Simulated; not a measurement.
Structure search for AgSn₂SeI₃

Computed with DFT PBE, scalar-relativistic, plane waves, PAW. Settings: cutoff 420 eV, Γ-centred meshes spaced at most about 0.3 Å⁻¹, and about 0.25 Å⁻¹ or finer for metals (2π included), Gaussian smearing. No spin polarisation.

Formation energies are uncorrected and refer to the elements' standard structures at the same level. The references include grey tin.

These are static total energies at zero pressure. The comparison covers the computed candidates alone. Spin–orbit coupling, which can matter for I, is left out. Kohn–Sham gaps at this level usually fall short of measured ones. The missing spin–orbit coupling can work the other way here. The zero gap of R-3m may come from the functional, which often closes small gaps. The reference forms of I and Se are held partly by dispersion forces, which this level lacks.

Invented guesses were relaxed alike, and ends that match in structure were merged. ΔE counts from the first row. Coordination counts I or Se atoms around Ag and Sn (for each partner element, those within 1.25 times its shortest distance or 1.15 times the sum of covalent radii, where it is the nearest in units of that sum or under 1.3; a plus sign parts groups by distance over the sum of covalent radii; the shortest distance is added where it exceeds 1.18 times the sum of covalent radii).

```
#                                        reached from  type and space group  atoms  Å³/atom           coordination  ΔE (meV/atom)  gap on mesh (eV)
1  a relaxed cell, shaken at random and relaxed again            P1 (No. 1)      7     38.7           Ag 4, Sn 3+1              0              1.61
2                                         random cell        I4mm (No. 107)      7     35.7           Ag 1+4, Sn 6             49              0.43
3                                         random cell            P1 (No. 1)      7     42.6           Ag 3, Sn 1+4             68              1.22
4                               K2PdBr3Cl type (Amm2)         Amm2 (No. 38)      7     36.6         Ag 2+2, Sn 4+2             84              0.87
5                               InRh3PbS2 type (R-3m)        R-3m (No. 166)      7     45.3  Ag 6 from 3.4 Å, Sn 4            253              0.00
```

The lowest: Space group P1 (No. 1), triclinic, a = 4.472 Å, b = 7.509 Å, c = 8.305 Å, α = 90.7°, β = 103.6°, γ = 90.8°. Ag has 1 Se at 2.61 Å and 3 I at 2.82–3.00 Å; Sn on its first site is surrounded by 1 Se at 2.74 Å, 2 I at 3.03–3.05 Å and 1 Se at 3.43 Å; around Sn on its second site lie 1 Se at 2.78 Å, 2 I at 2.97–3.07 Å, 1 Se at 3.50 Å and 1 I at 3.66 Å; around Se lie 1 Ag at 2.61 Å and 2 Sn at 2.74–2.78 Å; around I on its first site lie 1 Ag at 2.82 Å and 1 Sn at 2.97 Å; 2 more sites not described. Its energy over the elements is −0.369 eV/atom. Whether it is stable depends on the other phases of the system, which aren't compared here. An observed structure of this formula, if there is one, may be missing.

Space group P1 (No. 1). a = 4.472 Å, b = 7.509 Å, c = 8.305 Å, α = 90.69°, β = 103.60°, γ = 90.76°
```
atom  site  symmetry       x       y       z
  Ag    1a         1  0.8884  0.0580  0.0947
  Sn    1a         1  0.3017  0.0679  0.6166
  Sn    1a         1  0.4383  0.5234  0.8900
  Se    1a         1  0.7901  0.2411  0.8232
   I    1a         1  0.9413  0.6887  0.1496
   I    1a         1  0.4781  0.1947  0.3061
   I    1a         1  0.6620  0.7261  0.6197
```

The second: Space group I4mm (No. 107), tetragonal, a = 6.156 Å, c = 13.196 Å. Around Ag lie 1 Se at 2.59 Å and 4 I at 3.20 Å; around Sn lie 3 I at 2.96–3.13 Å, 2 Se at 3.08 Å and 1 I at 3.64 Å; Se is surrounded by 1 Ag at 2.59 Å and 4 Sn at 3.08 Å; around I on a site of symmetry 2mm lie 1 Sn at 2.96 Å, 2 Ag at 3.20 Å and 1 Sn at 3.64 Å; 1 more site not described. Counting I or Se atoms around Ag and Sn, the first has Ag 4, Sn 3+1 and the second has Ag 1+4, Sn 6. Cells relaxed within their symmetry can be saddle points.

```yaml
crystal:
  lattice:
    - [-3.07785, 3.07785, 6.59781]
    - [3.07785, -3.07785, 6.59781]
    - [3.07785, 3.07785, -6.59781]
  atoms:
    - { symbol: Ag, position: [0.06639, 0.06639, 0.00000] }
    - { symbol: Sn, position: [0.35667, 0.85667, 0.50000] }
    - { symbol: Sn, position: [0.85667, 0.35667, 0.50000] }
    - { symbol: Se, position: [0.87006, 0.87006, 0.00000] }
    - { symbol: I, position: [0.63254, 0.13254, 0.50000] }
    - { symbol: I, position: [0.13254, 0.63254, 0.50000] }
    - { symbol: I, position: [0.40056, 0.40056, 0.00000] }
```

Some types were kept out of the candidates beforehand, so the set may lack a known form.
